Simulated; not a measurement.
Theory: DFT PBE, scalar-relativistic, plane waves, PAW. All cells share a 420 eV cutoff and Γ-centred k meshes spaced at most about 0.3 Å⁻¹ (about 0.25 or finer for metals, 2π included). No spin polarisation in the final relaxations.

Temperature and zero-point effects are left out.

Two relaxed structures of Cd3HgO4:

A.

```yaml
crystal:
  lattice:
    - [3.38917, 0.00000, 0.00000]
    - [0.00000, 3.38917, 0.00000]
    - [0.00000, 0.00000, 9.68961]
  atoms:
    - { symbol: Cd, position: [0.50000, 0.50000, 0.25361] }
    - { symbol: Cd, position: [0.00000, 0.00000, 0.50000] }
    - { symbol: Cd, position: [0.50000, 0.50000, 0.74639] }
    - { symbol: Hg, position: [0.00000, 0.00000, 0.00000] }
    - { symbol: O, position: [0.00000, 0.00000, 0.25634] }
    - { symbol: O, position: [0.50000, 0.50000, 0.50000] }
    - { symbol: O, position: [0.00000, 0.00000, 0.74366] }
    - { symbol: O, position: [0.50000, 0.50000, 0.00000] }
```

B.

```yaml
crystal:
  lattice:
    - [-2.38730, 2.38730, 4.88055]
    - [2.38730, -2.38730, 4.88055]
    - [2.38730, 2.38730, -4.88055]
  atoms:
    - { symbol: Cd, position: [0.25000, 0.75000, 0.50000] }
    - { symbol: Cd, position: [0.75000, 0.25000, 0.50000] }
    - { symbol: Cd, position: [0.50000, 0.50000, 0.00000] }
    - { symbol: Hg, position: [0.00000, 0.00000, 0.00000] }
    - { symbol: O, position: [0.00000, 0.50000, 0.50000] }
    - { symbol: O, position: [0.73991, 0.73991, 0.00000] }
    - { symbol: O, position: [0.50000, 0.00000, 0.50000] }
    - { symbol: O, position: [0.26009, 0.26009, 0.00000] }
```

Task: Which arrangement of the elements on these sites is preferred, and by what margin?

Result: They are level within the accuracy (4 meV/atom apart, with B the lower in these runs). The two share one framework of sites and differ in which element sits where. A has Cd and Hg ordered on rock salt sites, space group P4/mmm (No. 123), 13.9 Å³/atom and no gap on its mesh; B has Cd and Hg ordered on rock salt sites, space group I4/mmm (No. 139), 13.9 Å³/atom and no gap. Counting O atoms around Cd and Hg (those within 1.25 times the shortest such distance or 1.15 times the sum of covalent radii; the shortest distance is added where it is long for a bond), A and B both have Cd 6, Hg 6 from 2.4 Å. In A, Cd on a site of symmetry 4mm is surrounded by 6 O at 2.39–2.46 Å; Hg is surrounded by 6 O at 2.40–2.48 Å; O on a site of symmetry 4mm has 5 Cd at 2.36–2.40 Å and 1 Hg at 2.48 Å; 3 more sites not described. In B, around Cd on a site of symmetry -4m2 lie 6 O at 2.39–2.44 Å; Hg is surrounded by 4 O at 2.39 Å and 2 O at 2.54 Å; O on a site of symmetry mmm has 2 Hg at 2.39 Å and 4 Cd at 2.39–2.44 Å; 2 more sites not described. Both come from invented guesses.

For metals, differences of a few meV/atom aren't resolved. These runs have no spin–orbit coupling, which can matter for Hg. Cells relaxed within their symmetry can be saddle points.

Of two of the runs behind this (PBE cell relaxation; inputs of 8 atoms), the shorter took 58 s of wall time and the longer 84 s, on one thread of Intel Xeon 6975P-C (Granite Rapids). Launch command: `dft run input.yaml --threads 1 --pin off --max-ram 2560MiB --backend cpu --events-out ev --progress --plain --runs-dir out`. The hosts were shared with other jobs. The program was a development build.
